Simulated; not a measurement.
# Au, dhcp: geometry optimisation

Method: DFT, revPBE, plane waves (420 eV) with PAW, scalar-relativistic. The PAW files were generated under PBE, with cores re-solved for the functional.

k-point mesh 13×13×4, Fermi-Dirac smearing 0.1 eV, no spin polarisation. Cell and atoms relax.

Starting structure:

```yaml
crystal:
  lattice:
    - [2.8837471341, 0.0, 0.0]
    - [-1.441873567, 2.4973982762, 0.0]
    - [0.0, 0.0, 9.4183181399]
  atoms:
    - { symbol: Au, position: [0.0, 0.0, 0.0] }
    - { symbol: Au, position: [0.0, 0.0, 0.5] }
    - { symbol: Au, position: [0.3333333333, 0.6666666667, 0.25] }
    - { symbol: Au, position: [0.6666666667, 0.3333333333, 0.75] }
hamiltonian:
  xc: revpbe
  pseudopotentials:
    kind: paw
    paw:
      Au: "pseudopotentials/Au.paw"
basis:
  ecutwfc: 420
  fft_grid_basis: typed
kpoints:
  mp_grid: { grid: [13, 13, 4], shift: [0, 0, 0] }
magnetization:
  spin_polarized: false
scf:
  occupations: { method: fermi_dirac, width: 0.1 }
relax:
  max_steps: 60
  f_tol: 0.01
  cell: {}
```

**Question.** What cell does the relaxation end in?

**Answer.** P6_3/mmc with a = 2.937 Å, c = 9.830 Å (c/a = 3.347); 18.36 Å³ per atom against 16.96 at the start (8.3 %).

**Question.** How much energy does the relaxation gain?

**Answer.** 51.4 meV per atom.

Path of the relaxation (the plane waves are chosen anew near the end, which can shift the energy a little):

| step | E − E(final) (meV/atom) | V (Å³/atom) | P (GPa) | max force (eV/Å) |
| --- | --- | --- | --- | --- |
| 0 | 51.43 | 16.957 | 12.51 | 0.000 |
| 1 | 15.91 | 19.224 | -5.05 | 0.000 |
| 2 | 1.46 | 18.518 | -1.08 | 0.000 |
| 3 | 0.55 | 18.326 | 0.20 | 0.000 |
| 4 | 0.46 | 18.341 | 0.11 | 0.000 |
| 5 | 0.42 | 18.360 | 0.00 | 0.000 |
| 6 | 0.00 | 18.360 | -0.02 | 0.000 |

Run time: the revPBE relaxation behind this (4 atoms in its input) took 18 s of wall time on 2 threads of Arm Neoverse V2. Launch command: `dft run input.yaml --threads 2 --pin off --max-ram 5120MiB --backend cpu --events-out ev --progress --plain --runs-dir out`. The host was shared with other jobs. The program was a development build.
